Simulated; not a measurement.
The calculation used DFT PBE, scalar-relativistic, plane waves, PAW. Settings: cutoff 420 eV, Γ-centred meshes spaced at most about 0.3 Å⁻¹, and about 0.25 Å⁻¹ or finer for metals (2π included), Gaussian smearing. No spin polarisation.

Each guess is relaxed in cell and atoms at zero pressure, on a coarse mesh first where it starts far from rest and then on a converged one. The steps can't lower the symmetry of the start, but it can rise. Energies are static (0 K, no zero-point motion).

Two unrelaxed guesses for AlB5P6:

Guess 1.

```
Al B P
1.0
     5.94612    0.00000    0.00000
    -2.97306    5.14949    0.00000
     0.00000    0.00000    5.69604
Al B P
1 5 6
Direct
  0.00000 0.00000 0.50041
  0.66667 0.33333 0.50041
  0.33333 0.66667 0.50041
  0.33333 0.33333 0.00041
  0.00000 0.66667 0.00041
  0.66667 0.00000 0.00041
  0.66667 0.33333 0.87459
  0.33333 0.66667 0.87459
  0.00000 0.00000 0.87459
  0.33333 0.33333 0.37459
  0.00000 0.66667 0.37459
  0.66667 0.00000 0.37459
```

Guess 2.

```
Al B P
1.0
     3.45126    0.00000    0.00000
    -1.72563    2.98888    0.00000
     0.00000    0.00000   16.90767
Al B P
1 5 6
Direct
  0.00000 0.00000 0.50000
  0.00000 0.00000 0.00000
  0.33333 0.66667 0.83333
  0.66667 0.33333 0.66667
  0.33333 0.66667 0.33333
  0.66667 0.33333 0.16667
  0.00000 0.00000 0.87500
  0.33333 0.66667 0.70833
  0.66667 0.33333 0.54167
  0.00000 0.00000 0.37500
  0.33333 0.66667 0.20833
  0.66667 0.33333 0.04167
```

Question: Do they relax into the same structure? If not, which is lower?

Answer: No. Guess 1 ends lower, by 12 meV/atom. Guess 1: P31m at 14.5 Å³/atom → P31m at 13.1 Å³/atom; Guess 2: P3m1 at 14.5 Å³/atom → P3m1 at 13.0 Å³/atom. Counting P atoms around Al and B (those within 1.25 times the shortest such distance or 1.15 times the sum of covalent radii), the end of guess 1 and the end of guess 2 both have Al 4, B 4. End of guess 1. Conventional cell: a = 5.752 Å, c = 5.487 Å. Al has 4 P at 2.29–2.30 Å; B on a site of symmetry 3 is surrounded by 4 P at 1.95–2.02 Å; P on a site of symmetry 3 has 4 B at 2.02 Å; 3 more sites not described. End of guess 2. Conventional cell: a = 3.293 Å, c = 16.634 Å. Al has 3 P at 2.24 Å and 1 P at 2.39 Å; B on its first site is surrounded by 4 P at 1.97–2.01 Å; P on its first site is surrounded by 4 B at 1.97–2.01 Å; 9 more sites not described.

Ends held by symmetry can be saddle points. Neither end is the lowest form computed: that has Al and B ordered on zinc blende sites, space group P-4m2 (No. 115) and lies 14 meV/atom below the better end. For metals, differences of a few meV/atom aren't resolved. Some types were kept out of the candidates beforehand, so the set may lack a known form.
